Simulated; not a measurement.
Level of theory: DFT PBE, scalar-relativistic, plane waves, PAW. The screen uses 420 eV, coarse Γ-centred meshes (up to 0.6 Å⁻¹ on the start cell), Gaussian smearing of 0.2 eV, tolerances of 0.08 eV/Å and 0.8 GPa and 16 steps at most, with the symmetry of each start kept. No spin polarisation. Energies are free energies per atom, good to about 0.1 eV/atom between metallic cells, end volumes are rough, and groups of ends are read at 0.1 Å.

Two unrelaxed guesses for CuW4:

A.

```yaml
crystal:
  lattice:
    - [-2.70004, 2.70004, 2.70004]
    - [2.70004, -2.70004, 2.70004]
    - [2.70004, 2.70004, -2.70004]
  atoms:
    - { symbol: Cu, position: [0.00000, 0.00000, 0.00000] }
    - { symbol: W, position: [0.50000, 0.50000, 0.50000] }
    - { symbol: W, position: [0.50000, 0.00000, 0.00000] }
    - { symbol: W, position: [0.00000, 0.00000, 0.50000] }
    - { symbol: W, position: [0.00000, 0.50000, 0.00000] }
```

B.

```yaml
crystal:
  lattice:
    - [-2.97788, 2.97788, 2.97788]
    - [2.97788, -2.97788, 2.97788]
    - [2.97788, 2.97788, -2.97788]
  atoms:
    - { symbol: Cu, position: [0.00000, 0.00000, 0.00000] }
    - { symbol: W, position: [0.34400, 0.34400, 0.34400] }
    - { symbol: W, position: [0.65600, 0.00000, 0.00000] }
    - { symbol: W, position: [0.00000, 0.00000, 0.65600] }
    - { symbol: W, position: [0.00000, 0.65600, 0.00000] }
```

Question: Compare their energies before and after the relaxation.

Answer: As given, A is lower by 5.41 eV/atom. Relaxed, both fall into the same structure. A goes from Im-3m at 15.7 Å³/atom to Im-3m at 17.9 Å³/atom and gains 0.20 eV/atom. B goes from I-43m at 21.1 Å³/atom to Im-3m at 17.9 Å³/atom and gains 5.61 eV/atom. The closest pair in A goes from Cu–W at 2.34 Å to Cu–W at 2.44 Å. The closest pair in B goes from Cu–W at 1.77 Å to Cu–W at 2.43 Å. At the end, in A: Cu is surrounded by 8 W at 2.44 Å; around W lie 2 Cu at 2.44 Å and 6 W at 2.82 Å. The lowest end among all the guesses of this search lies 1.45 eV/atom under the better of the two.

These runs have no spin–orbit coupling, which can matter for W.

Timing: of two of the runs behind this (PBE cell relaxation; inputs of 5 atoms), the shorter took 8.3 s of wall time and the longer 25 s, on one thread of Arm Neoverse V2. Launch command: `dft run input.yaml --threads 1 --pin off --max-ram 2560MiB --backend cpu --events-out ev --progress --plain --runs-dir out`. The hosts were shared, and the program was a development build.
